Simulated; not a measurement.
Input and steps of a relaxation of cell and atoms on Al₃InN₄ as one 8-atom ordering (Cm) on the wurtzite lattice (a plane-wave code, r2SCAN). It starts from the PBE minimum.

```yaml
crystal:
  lattice:
    - [5.9349914312, -1.614159931, -0.0100226878]
    - [5.9349914312, 1.614159931, -0.0100226878]
    - [-2.613886048, 0.0, 4.9709004575]
  atoms:
    - { symbol: Al, position: [-0.005054838, -0.005054838, 0.3269894429] }
    - { symbol: Al, position: [0.2526876895, 0.2526876895, 0.9164111807] }
    - { symbol: "N", position: [0.8121353526, 0.8121353526, 0.1214777049] }
    - { symbol: "N", position: [0.0635782747, 0.0635782747, 0.7257800753] }
    - { symbol: Al, position: [0.5053457871, 0.5053457871, 0.8385653963] }
    - { symbol: In, position: [0.7493517156, 0.7493517156, 0.4197839746] }
    - { symbol: "N", position: [0.3264154884, 0.3264154884, 0.6861128502] }
    - { symbol: "N", position: [0.5455405301, 0.5455405301, 0.2148793751] }
kpoints:
  mp_grid: { grid: [8, 8, 6] }
hamiltonian:
  xc: r2scan
scf:
  occupations: { method: fermi_dirac, width: 0.02 }
relax:
  f_tol: 0.005
  cell: {}
```

The trajectory has 5 recorded frames, each with positions in Å and forces in eV/Å. Some frames, the last among them, repeat a geometry solved again on a basis re-selected at its cell; pressure is positive in compression.

Step 1: energy 0.0 meV/atom from step 1, largest force component 0.108 eV/Å, pressure -4.34 GPa
```xyz
8
Lattice="5.9350 -1.6142 -0.0100 5.9350 1.6142 -0.0100 -2.6139 0.0000 4.9709" Properties=species:S:1:pos:R:3:forces:R:3 pbc="T T T"
Al   -0.9147    0.0000    1.6255   -0.0078    0.0000   -0.0765
Al    0.6040    0.0000    4.5503    0.0953    0.0000   -0.0049
N     9.3225    0.0000    0.5876   -0.0348    0.0000    0.0471
N    -1.1424    0.0000    3.6065   -0.0150    0.0000    0.0111
Al    3.8065    0.0000    4.1583   -0.1084    0.0000    0.0005
In    7.7975    0.0000    2.0717    0.0289    0.0000    0.0527
N     2.0811    0.0000    3.4041   -0.0287    0.0000   -0.0692
N     5.9139    0.0000    1.0572    0.0705    0.0000    0.0391
```

Step 2: energy -3.5 meV/atom from step 1, largest force component 0.139 eV/Å, pressure -1.35 GPa
```xyz
8
Lattice="5.9014 -1.6056 -0.0122 5.9014 1.6056 -0.0122 -2.6009 0.0000 4.9457" Properties=species:S:1:pos:R:3:forces:R:3 pbc="T T T"
Al   -0.9082    0.0000    1.6170   -0.0109    0.0000   -0.0331
Al    0.5987    0.0000    4.5262    0.0475    0.0000   -0.0031
N     9.2653    0.0000    0.5851    0.0877    0.0000   -0.0635
N    -1.1387    0.0000    3.5871   -0.0124    0.0000    0.0034
Al    3.7812    0.0000    4.1344   -0.0425    0.0000    0.0098
In    7.7545    0.0000    2.0589    0.0072    0.0000    0.0024
N     2.0653    0.0000    3.3788    0.0121    0.0000    0.1388
N     5.8872    0.0000    1.0526   -0.0888    0.0000   -0.0548
```

Step 3: energy -4.0 meV/atom from step 1, largest force component 0.016 eV/Å, pressure +0.04 GPa
```xyz
8
Lattice="5.8860 -1.6010 -0.0121 5.8860 1.6010 -0.0121 -2.5941 0.0000 4.9351" Properties=species:S:1:pos:R:3:forces:R:3 pbc="T T T"
Al   -0.9076    0.0000    1.6132    0.0041    0.0000   -0.0087
Al    0.5978    0.0000    4.5160    0.0136    0.0000   -0.0031
N     9.2442    0.0000    0.5806   -0.0045    0.0000   -0.0044
N    -1.1359    0.0000    3.5792    0.0041    0.0000    0.0040
Al    3.7722    0.0000    4.1275   -0.0163    0.0000   -0.0101
In    7.7345    0.0000    2.0538   -0.0034    0.0000    0.0047
N     2.0617    0.0000    3.3767    0.0005    0.0000    0.0124
N     5.8671    0.0000    1.0482    0.0019    0.0000    0.0051
```

Step 4: energy -4.0 meV/atom from step 1, largest force component 0.005 eV/Å, pressure 0.00 GPa
```xyz
8
Lattice="5.8871 -1.6012 -0.0114 5.8871 1.6012 -0.0114 -2.5940 0.0000 4.9345" Properties=species:S:1:pos:R:3:forces:R:3 pbc="T T T"
Al   -0.9074    0.0000    1.6124    0.0009    0.0000   -0.0014
Al    0.5988    0.0000    4.5161   -0.0006    0.0000    0.0009
N     9.2458    0.0000    0.5818   -0.0002    0.0000    0.0003
N    -1.1353    0.0000    3.5788   -0.0014    0.0000    0.0008
Al    3.7730    0.0000    4.1271    0.0005    0.0000   -0.0024
In    7.7358    0.0000    2.0553   -0.0026    0.0000   -0.0049
N     2.0624    0.0000    3.3773    0.0028    0.0000    0.0038
N     5.8686    0.0000    1.0488    0.0006    0.0000    0.0029
```

Step 5: energy -3.9 meV/atom from step 1, largest force component 0.005 eV/Å, pressure 0.00 GPa
```xyz
8
Lattice="5.8871 -1.6012 -0.0114 5.8871 1.6012 -0.0114 -2.5940 0.0000 4.9345" Properties=species:S:1:pos:R:3:forces:R:3 pbc="T T T"
Al   -0.9074    0.0000    1.6124    0.0009    0.0000   -0.0013
Al    0.5988    0.0000    4.5161   -0.0007    0.0000    0.0009
N     9.2458    0.0000    0.5818   -0.0002    0.0000    0.0003
N    -1.1353    0.0000    3.5788   -0.0015    0.0000    0.0008
Al    3.7730    0.0000    4.1271    0.0006    0.0000   -0.0024
In    7.7358    0.0000    2.0553   -0.0026    0.0000   -0.0049
N     2.0624    0.0000    3.3773    0.0028    0.0000    0.0037
N     5.8686    0.0000    1.0488    0.0006    0.0000    0.0029
```

The walk took 4 steps, besides SCFs solved again on a fresh basis, and changed the volume by -2.3 %. The last SCF, on a fresh basis, lies 3.9 meV an atom below the first. Final cell: space group Cm (No. 8), monoclinic; conventional cell a = 11.774 Å, b = 3.202 Å, c = 5.575 Å, β = 117.8°, 11.62 Å³ an atom. Al is surrounded by 4 N at 1.91–1.98 Å; Al is surrounded by 4 N at 1.85–1.97 Å; N is surrounded by 3 Al at 1.90–1.91 Å and 1 In at 2.11 Å; N is surrounded by 4 Al at 1.96–1.98 Å; Al is surrounded by 4 N at 1.87–1.96 Å; In is surrounded by 4 N at 2.08–2.12 Å; N is surrounded by 2 Al at 1.85–1.87 Å and 2 In at 2.08 Å; N is surrounded by 3 Al at 1.91–1.92 Å and 1 In at 2.12 Å.

Run as `dft run input.yaml --threads 4 --pin off --max-ram 6451MiB --backend cpu --events-out ev --progress --plain --runs-dir out`. Wall time 64 s on 4 threads of Arm Neoverse V1, with other jobs on the host, load about 1.0 per core; peak host memory 0.89 GiB.

Note: simulated data, non-magnetic, for a generated structure that need not be the stable one.
